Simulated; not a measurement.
LuCl₃: start and end of a relaxation

A trial structure of LuCl₃ was built thus: random cell by space group and Wyckoff sites (P-4m2, No. 115). Lengths were set from tabulated atomic sizes, so they are only a guess.

start.cif

```cif
data_structure
_symmetry_space_group_name_H-M 'P-4m2'
_symmetry_Int_Tables_number 115
_cell_length_a 5.2619
_cell_length_b 5.2619
_cell_length_c 7.1060
_cell_angle_alpha 90.000
_cell_angle_beta 90.000
_cell_angle_gamma 90.000
_cell_volume 196.75
loop_
_atom_site_label
_atom_site_type_symbol
_atom_site_symmetry_multiplicity
_atom_site_Wyckoff_symbol
_atom_site_fract_x
_atom_site_fract_y
_atom_site_fract_z
_atom_site_occupancy
Lu1 Lu 1 b 0.50000 0.50000 0.00000 1
Cl1 Cl 2 g 0.00000 0.50000 0.22028 1
Cl2 Cl 1 a 0.00000 0.00000 0.00000 1
```

Theory: DFT PBE, scalar-relativistic, plane waves, PAW. Cutoff 420 eV, Gaussian smearing, Γ-centred meshes. Cell and atoms relax first on a coarse mesh and then on a converged one. In between, the cell is made exact in the group found at 0.06 Å. The steps can't lower the symmetry of their start. No spin polarisation.

end.cif

```cif
data_structure
_symmetry_space_group_name_H-M 'P-4m2'
_symmetry_Int_Tables_number 115
_cell_length_a 3.9312
_cell_length_b 3.9312
_cell_length_c 7.5864
_cell_angle_alpha 90.000
_cell_angle_beta 90.000
_cell_angle_gamma 90.000
_cell_volume 117.24
loop_
_atom_site_label
_atom_site_type_symbol
_atom_site_symmetry_multiplicity
_atom_site_Wyckoff_symbol
_atom_site_fract_x
_atom_site_fract_y
_atom_site_fract_z
_atom_site_occupancy
Lu1 Lu 1 b 0.50000 0.50000 0.00000 1
Cl1 Cl 2 g 0.00000 0.50000 0.27327 1
Cl2 Cl 1 a 0.00000 0.00000 0.00000 1
```

The symmetry stays P-4m2 (No. 115). The volume per atom shrinks by 40.4 %, from 49.2 to 29.3 Å³. The shortest distance goes from 3.06 Å (Lu–Cl and Cl–Cl) to 2.78 Å (Lu–Cl). The ratio c/a of the conventional cell changes by a factor of 1.43. The energy falls by about 0.75 eV/atom (the start's value is from the coarse mesh).

```
Volume per atom                          : 29.3 Å³
Density                                  : 4.0 g/cm³
Energy over the elements                 : −1.591 eV/atom
Gap on the 8×8×4 mesh of the 4-atom cell : 1.76 eV
```

Formation energies are uncorrected and refer to the elements' standard structures at the same level (Cl₂ as a molecule). It lies below the elements, which doesn't yet make it stable against other compounds or structures.

The last run used Gaussian smearing of 0.02 eV. Weakly bound directions are ill-defined at this level, which has no dispersion term. Kohn–Sham gaps at this level usually fall short of measured ones. Symmetry constrained the relaxation, so the result can be a saddle point. In all, the 3 runs took 4 min on 1 thread of Arm Neoverse V2 (shared host).
